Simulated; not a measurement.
# Nb started on a Ti site and Nb started on a Ti site, 7.13 Å apart on the ideal sites in rutile TiO2, 72 atoms, charge 0

All numbers come from an electronic-structure code (PAW, plane waves, no spin–orbit coupling) at the single k point (¼, ¼, ¼) without its symmetry partners. The atoms were relaxed with PBEsol in a fixed cell; other functionals are single points on those atoms unless said otherwise. The valence top and gap of the host come from its small cell on a dense mesh, with the band extrema sought between the mesh points, lined up by the mean potential, PBEsol gap 1.87 eV, r²SCAN gap 2.24 eV.

Relaxed structure:

```yaml
crystal:
  lattice:
    - [9.18283, 0.00000, 0.00000]
    - [0.00000, 9.18283, 0.00000]
    - [0.00000, 0.00000, 8.81661]
  atoms:
    - { symbol: Nb, position: [0.99914, 0.00034, 0.99807] }
    - { symbol: Nb, position: [0.49904, 0.50042, 0.33471] }
    - { symbol: Ti, position: [0.99895, 0.00081, 0.33669] }
    - { symbol: Ti, position: [0.99911, 0.00051, 0.66309] }
    - { symbol: Ti, position: [0.00215, 0.49782, 0.99948] }
    - { symbol: Ti, position: [0.00268, 0.49848, 0.33301] }
    - { symbol: Ti, position: [0.00178, 0.49907, 0.66627] }
    - { symbol: Ti, position: [0.50258, 0.99840, 0.99902] }
    - { symbol: Ti, position: [0.50217, 0.99799, 0.33271] }
    - { symbol: Ti, position: [0.50166, 0.99896, 0.66583] }
    - { symbol: Ti, position: [0.49888, 0.50064, 0.99591] }
    - { symbol: Ti, position: [0.49931, 0.50058, 0.66959] }
    - { symbol: Ti, position: [0.25279, 0.24676, 0.16592] }
    - { symbol: Ti, position: [0.24687, 0.24235, 0.50133] }
    - { symbol: Ti, position: [0.25758, 0.25288, 0.83073] }
    - { symbol: Ti, position: [0.24936, 0.75112, 0.16583] }
    - { symbol: Ti, position: [0.24700, 0.75367, 0.49984] }
    - { symbol: Ti, position: [0.25170, 0.74870, 0.83234] }
    - { symbol: Ti, position: [0.74917, 0.25118, 0.16633] }
    - { symbol: Ti, position: [0.75182, 0.24885, 0.49987] }
    - { symbol: Ti, position: [0.74699, 0.25350, 0.83230] }
    - { symbol: Ti, position: [0.75264, 0.74687, 0.16617] }
    - { symbol: Ti, position: [0.75785, 0.75300, 0.50123] }
    - { symbol: Ti, position: [0.74684, 0.74204, 0.83088] }
    - { symbol: O, position: [0.15247, 0.15394, 0.99858] }
    - { symbol: O, position: [0.15067, 0.15257, 0.33188] }
    - { symbol: O, position: [0.15143, 0.15294, 0.66808] }
    - { symbol: O, position: [0.15209, 0.65237, 0.99942] }
    - { symbol: O, position: [0.15323, 0.65123, 0.33295] }
    - { symbol: O, position: [0.15233, 0.65180, 0.66607] }
    - { symbol: O, position: [0.65313, 0.15133, 0.99935] }
    - { symbol: O, position: [0.65207, 0.15240, 0.33292] }
    - { symbol: O, position: [0.65248, 0.15170, 0.66619] }
    - { symbol: O, position: [0.65056, 0.65258, 0.00051] }
    - { symbol: O, position: [0.65244, 0.65396, 0.33352] }
    - { symbol: O, position: [0.65160, 0.65282, 0.66386] }
    - { symbol: O, position: [0.34755, 0.34950, 0.00044] }
    - { symbol: O, position: [0.34612, 0.34772, 0.33364] }
    - { symbol: O, position: [0.34725, 0.34878, 0.66417] }
    - { symbol: O, position: [0.34768, 0.84815, 0.99939] }
    - { symbol: O, position: [0.34876, 0.84714, 0.33303] }
    - { symbol: O, position: [0.34837, 0.84777, 0.66623] }
    - { symbol: O, position: [0.84888, 0.34698, 0.99944] }
    - { symbol: O, position: [0.84781, 0.34800, 0.33302] }
    - { symbol: O, position: [0.84831, 0.34777, 0.66629] }
    - { symbol: O, position: [0.84610, 0.84776, 0.99880] }
    - { symbol: O, position: [0.84750, 0.84965, 0.33155] }
    - { symbol: O, position: [0.84724, 0.84873, 0.66834] }
    - { symbol: O, position: [0.09801, 0.40204, 0.16618] }
    - { symbol: O, position: [0.09720, 0.40142, 0.49948] }
    - { symbol: O, position: [0.09865, 0.40289, 0.83291] }
    - { symbol: O, position: [0.09925, 0.90120, 0.16831] }
    - { symbol: O, position: [0.09821, 0.90195, 0.49954] }
    - { symbol: O, position: [0.09961, 0.90082, 0.83070] }
    - { symbol: O, position: [0.59909, 0.40110, 0.16413] }
    - { symbol: O, position: [0.59969, 0.40076, 0.50162] }
    - { symbol: O, position: [0.59834, 0.40195, 0.83293] }
    - { symbol: O, position: [0.59793, 0.90211, 0.16613] }
    - { symbol: O, position: [0.59853, 0.90285, 0.49939] }
    - { symbol: O, position: [0.59718, 0.90147, 0.83290] }
    - { symbol: O, position: [0.40145, 0.09873, 0.16617] }
    - { symbol: O, position: [0.40081, 0.09786, 0.49928] }
    - { symbol: O, position: [0.40233, 0.09934, 0.83307] }
    - { symbol: O, position: [0.40068, 0.59975, 0.16449] }
    - { symbol: O, position: [0.40044, 0.60025, 0.50164] }
    - { symbol: O, position: [0.40144, 0.59892, 0.83260] }
    - { symbol: O, position: [0.90067, 0.09977, 0.16789] }
    - { symbol: O, position: [0.90138, 0.09885, 0.49978] }
    - { symbol: O, position: [0.90044, 0.10011, 0.83084] }
    - { symbol: O, position: [0.90143, 0.59863, 0.16619] }
    - { symbol: O, position: [0.90238, 0.59938, 0.49922] }
    - { symbol: O, position: [0.90074, 0.59774, 0.83310] }
```

Chemical potentials μ are those of reference phases of the elements at zero temperature by the same functional (the usual solids, diamond for C, grey Sn, and the molecules H2, N2, O2, F2, Cl2, Br2 and S8).

| functional | E(defect) − E(host) − Σ nμ + q·E_VBM (eV) | monopole (eV) | alignment (eV) | formation energy at E_F = VBM (eV) | moment (μB) | wall time, shared host |
| --- | --- | --- | --- | --- | --- | --- |
| PBEsol | 2.84 | 0.00 | 0.00 | 2.84 | 2.0 | 12 s on NVIDIA GB200 (relaxation) |
| r²SCAN | 3.20 | 0.00 | 0.00 | 3.20 | 2.0 | 6.7 s on NVIDIA GB200 |

r²SCAN one-electron levels near the gap (the ten most localised at most), from the host's valence top:

```csv
level (eV),spin,filling,atoms sharing it,element of the atom with most weight
-0.02,down,1.00,50.1,spread
-0.01,up,1.00,50.2,spread
2.43,up,1.00,13.5,Ti
```

All elements are taken at their own reference at once; growth conditions shift these energies, within the limits that competing phases set.

One k point and a cell of this size can leave errors of several tenths of an eV in such numbers.
